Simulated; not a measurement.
## Energy ranking of AlGaN2 structures

Computed with DFT PBE, scalar-relativistic, plane waves, PAW. All cells share a 420 eV cutoff and Γ-centred k meshes spaced at most about 0.3 Å⁻¹ (about 0.25 or finer for metals, 2π included). No spin polarisation.

Energies over the elements count from the elements' standard structures at the same level (N₂ as a molecule), with no fitted energy shifts.

Temperature and zero-point effects are left out. Larger cells and other orderings weren't all tried, so the list isn't exhaustive. Kohn–Sham gaps at this level usually fall short of measured ones. The zero gap of P2/m, P4/mmm may come from the functional, which often closes small gaps.

Invented guesses and database cells were relaxed alike, and ends that match in structure were merged. ΔE counts from the first row. Coordination counts N atoms around Al and Ga (those within 1.25 times the shortest such distance or 1.15 times the sum of covalent radii; the shortest distance is added where it is long for a bond). The ends were matched against large subsets of the Crystallography Open Database and the Materials Project, so a missing match doesn't prove that a structure is unreported.

| # | reached from | type and space group | atoms | Å³/atom | coordination | ΔE (meV/atom) | gap on mesh (eV) | in databases |
| --- | --- | --- | --- | --- | --- | --- | --- | --- |
| 1 | a cell proposed by chemical analogy | Pna2_1 (No. 33) | 16 | 11.2 | Al 4, Ga 4 | 0 | 2.86 | no match |
| 2 | a cell proposed by chemical analogy | Pmc2_1 (No. 26) | 8 | 11.2 | Al 4, Ga 4 | 1 | 2.84 | no match |
| 3 | a cell proposed by chemical analogy | P3m1 (No. 156) | 8 | 11.2 | Al 4, Ga 4 | 5 | 2.58 | no match |
| 4 | a Materials Project cell | P3m1 (No. 156) | 4 | 11.2 | Al 4, Ga 4 | 6 | 2.69 | Materials Project |
| 5 | a cell proposed by chemical analogy | chalcopyrite, I-42d (No. 122) | 8 | 11.2 | Al 4, Ga 4 | 10 | 2.71 | no match |
| 6 | a Materials Project cell | P-4m2 (No. 115) | 4 | 11.2 | Al 4, Ga 4 | 13 | 2.64 | Materials Project |
| 7 | random cell with space group Pm | P2/m (No. 10) | 4 | 11.0 | Al 4, Ga 4 | 806 | 0.00 | no match |
| 8 | ZnCu2Ni type (P4/mmm) | P4/mmm (No. 123) | 4 | 9.6 | Al 8 from 2.3 Å, Ga 8 from 2.3 Å | 1678 | 0.00 | no match |

The first two are tied within the noise. The first: Space group Pna2_1 (No. 33), orthorhombic, a = 5.495 Å, b = 6.340 Å, c = 5.142 Å. Al is surrounded by 4 N at 1.90–1.91 Å; Ga is surrounded by 4 N at 1.97–1.98 Å; around N on its first site lie 2 Al at 1.90 Å and 2 Ga at 1.97–1.98 Å; around N on its second site lie 2 Al at 1.90–1.91 Å and 2 Ga at 1.97 Å. Its energy over the elements is −0.903 eV/atom. It lies below the elements, which doesn't yet make it stable against other compounds or structures. It is an invented cell; the lowest one relaxed from a database has Al and Ga ordered on wurtzite sites, space group P3m1 (No. 156) and lies 6 meV/atom higher.

```xyz
16
Lattice="5.4946 0.0000 0.0000 0.0000 6.3399 0.0000 0.0000 0.0000 5.1415" Properties=species:S:1:pos:R:3 pbc="T T T"
Al    0.4513    0.7933    0.0037
Al    3.1986    2.3767    0.0037
Al    2.2960    3.9632    2.5745
Al    5.0433    5.5467    2.5745
Ga    0.4665    3.9610    0.0055
Ga    5.0281    2.3789    2.5763
Ga    2.2808    0.7910    2.5763
Ga    3.2139    5.5489    0.0055
N     2.2599    0.8306    4.5568
N     5.0671    5.5847    4.4831
N     5.0072    2.3394    4.5568
N     2.3198    3.9252    4.4831
N     0.4874    4.0005    1.9861
N     3.1748    2.4148    1.9123
N     3.2347    5.5093    1.9861
N     0.4275    0.7552    1.9123
```

The second: Space group Pmc2_1 (No. 26), orthorhombic, a = 3.174 Å, b = 5.488 Å, c = 5.142 Å. Around Al lie 4 N at 1.90–1.91 Å; around Ga lie 4 N at 1.96–1.98 Å; N on its first site has 2 Al at 1.90–1.91 Å and 2 Ga at 1.96 Å; around N on its second site lie 2 Al at 1.91 Å and 2 Ga at 1.97–1.98 Å. Counting N atoms around Al and Ga, the first and the second both have Al 4, Ga 4. Cells relaxed within their symmetry can be saddle points. Some structure types and database cells were kept out of the candidates from the start, so a known form may be missing.
